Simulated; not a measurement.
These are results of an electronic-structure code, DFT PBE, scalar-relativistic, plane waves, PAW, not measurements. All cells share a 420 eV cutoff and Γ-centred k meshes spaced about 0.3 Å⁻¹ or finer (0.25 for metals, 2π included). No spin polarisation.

These are static total energies at zero pressure.

Compare these two cells of ZnGe2N2, each relaxed at this level.

A.

Space group R-3m:H (No. 166). a = 3.046 Å, b = 3.046 Å, c = 28.541 Å, α = 90.00°, β = 90.00°, γ = 120.00°
```tsv
atom	site	symmetry	x	y	z
Zn	3a	-3m	0.0000	0.0000	0.0000
Ge	6c	3m	0.3333	0.6667	0.9109
N	6c	3m	0.6667	0.3333	0.7161
```

B.

Space group Ibam (No. 72). a = 5.695 Å, b = 8.936 Å, c = 5.539 Å, α = 90.00°, β = 90.00°, γ = 90.00°
```
atom  site  symmetry       x       y       z
  Zn    4a       222  0.0000  0.0000  0.7500
  Ge    8j       ..m  0.4615  0.8439  0.0000
   N    8j       ..m  0.6282  0.6520  0.0000
```

Question: Which is lower in energy, and by how much?

Answer: B is lower, by 78 meV/atom. A has space group R-3m (No. 166), 15.3 Å³/atom and a gap of 1.09 eV on its mesh; B has space group Ibam (No. 72), 14.1 Å³/atom and no gap. Counting N atoms around Ge and Zn (those within 1.25 times the shortest such distance or 1.15 times the sum of covalent radii), A has Zn 6, Ge 3 and B has Zn 4, Ge 2. Even the lower one lies +0.25 eV/atom against the reference forms of the elements (uncorrected), so neither is stable at this level. Both come from trial cells of a structure search, whose lowest cell (Cmc2_1, 20.0 Å³/atom) lies 52 meV/atom below the lower of the two.

Weakly bound directions are ill-defined at this level, which has no dispersion term (R-3m), and this can change margins and order among such cells. Kohn–Sham gaps at this level usually fall short of measured ones. The zero gap of Ibam may come from the functional, which often closes small gaps. Cells relaxed within their symmetry can be saddle points. Some candidate types were left out of the draw beforehand, so a known form may be missing.

Cost: 3 of the runs behind this (PBE cell relaxation; inputs of 5 to 10 atoms) took 4.3 to 10 min of wall time each, on one thread of Intel Xeon at 2.7 GHz. Launch command: `dft run input.yaml --threads 1 --pin off --max-ram 2560MiB --backend cpu --events-out ev --progress --plain --runs-dir out`. The hosts were shared, so the times are rough. The program was a development build.
